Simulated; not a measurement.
Method: DFT PBE, scalar-relativistic, plane waves, PAW. All cells share a 420 eV cutoff and Γ-centred k meshes spaced at most about 0.3 Å⁻¹ (about 0.25 or finer for metals, 2π included). No spin polarisation in the final relaxations.

All energies are static (0 K, no zero-point motion). All come from trial cells, and lower structures may exist.

Question: Order these relaxed structures of Cd₂Se₃S by energy, lowest first, with the energy over the lowest of them.
A.

```cif
data_structure
_symmetry_space_group_name_H-M 'P-3m1'
_symmetry_Int_Tables_number 164
_cell_length_a 5.2722
_cell_length_b 5.2722
_cell_length_c 6.2346
_cell_angle_alpha 90.000
_cell_angle_beta 90.000
_cell_angle_gamma 120.000
_cell_volume 150.08
loop_
_atom_site_label
_atom_site_type_symbol
_atom_site_symmetry_multiplicity
_atom_site_Wyckoff_symbol
_atom_site_fract_x
_atom_site_fract_y
_atom_site_fract_z
_atom_site_occupancy
Cd1 Cd 2 d 0.33333 0.66667 0.41381 1
Se1 Se 3 e 0.50000 0.50000 0.00000 1
S1 S 1 b 0.00000 0.00000 0.50000 1
```

B.

```cif
data_structure
_symmetry_space_group_name_H-M 'R-3m:H'
_symmetry_Int_Tables_number 166
_cell_length_a 6.1186
_cell_length_b 6.1186
_cell_length_c 14.0918
_cell_angle_alpha 90.000
_cell_angle_beta 90.000
_cell_angle_gamma 120.000
_cell_volume 456.87
loop_
_atom_site_label
_atom_site_type_symbol
_atom_site_symmetry_multiplicity
_atom_site_Wyckoff_symbol
_atom_site_fract_x
_atom_site_fract_y
_atom_site_fract_z
_atom_site_occupancy
Cd1 Cd 6 c 0.33333 0.66667 0.48789 1
Se1 Se 9 e 0.16667 0.33333 0.33333 1
S1 S 3 a 0.00000 0.00000 0.00000 1
```

C.

```cif
data_structure
_symmetry_space_group_name_H-M 'P-6m2'
_symmetry_Int_Tables_number 187
_cell_length_a 5.3594
_cell_length_b 5.3594
_cell_length_c 7.4307
_cell_angle_alpha 90.000
_cell_angle_beta 90.000
_cell_angle_gamma 120.000
_cell_volume 184.84
loop_
_atom_site_label
_atom_site_type_symbol
_atom_site_symmetry_multiplicity
_atom_site_Wyckoff_symbol
_atom_site_fract_x
_atom_site_fract_y
_atom_site_fract_z
_atom_site_occupancy
Cd1 Cd 2 g 0.00000 0.00000 0.18103 1
Se1 Se 3 k 0.17274 0.82726 0.50000 1
S1 S 1 e 0.66667 0.33333 0.00000 1
```

D.

```cif
data_structure
_symmetry_space_group_name_H-M 'P-4m2'
_symmetry_Int_Tables_number 115
_cell_length_a 3.7776
_cell_length_b 3.7776
_cell_length_c 11.6406
_cell_angle_alpha 90.000
_cell_angle_beta 90.000
_cell_angle_gamma 90.000
_cell_volume 166.11
loop_
_atom_site_label
_atom_site_type_symbol
_atom_site_symmetry_multiplicity
_atom_site_Wyckoff_symbol
_atom_site_fract_x
_atom_site_fract_y
_atom_site_fract_z
_atom_site_occupancy
Cd1 Cd 2 g 0.00000 0.50000 0.59533 1
Se1 Se 1 b 0.50000 0.50000 0.00000 1
Se2 Se 2 g 0.00000 0.50000 0.35149 1
S1 S 1 a 0.00000 0.00000 0.00000 1
```

Answer: D (0 meV/atom), A (264 meV/atom), C (327 meV/atom), B (360 meV/atom). Forms: D P-4m2; A P-3m1; C P-6m2; B R-3m. Counting S or Se atoms around Cd (for each partner element, those within 1.25 times its shortest distance or 1.15 times the sum of covalent radii, where it is the nearest in units of that sum or under 1.3): D has Cd 5; A has Cd 6; C has Cd 3; B has Cd 4. A holds Se–Se nets (shortest 2.64 Å); C holds Se–Se units of three or more atoms (shortest 2.58 Å) (bonds between like non-metal atoms; other contacts aren't counted).

Weakly bound directions are ill-defined at this level, which has no dispersion term (P-4m2), and this can change margins and order among such cells. Cells relaxed within their symmetry can be saddle points. Some candidate types were left out of the draw beforehand, so a known form may be missing.

Cost: 4 of the runs behind this (PBE cell relaxation; inputs of 6 atoms) took 6.1 to 9.3 min of wall time each, on one thread of Arm Neoverse V1. Launch command: `dft run input.yaml --threads 1 --pin off --max-ram 2560MiB --backend cpu --events-out ev --progress --plain --runs-dir out`. The hosts were shared with other jobs. The program was a development build.
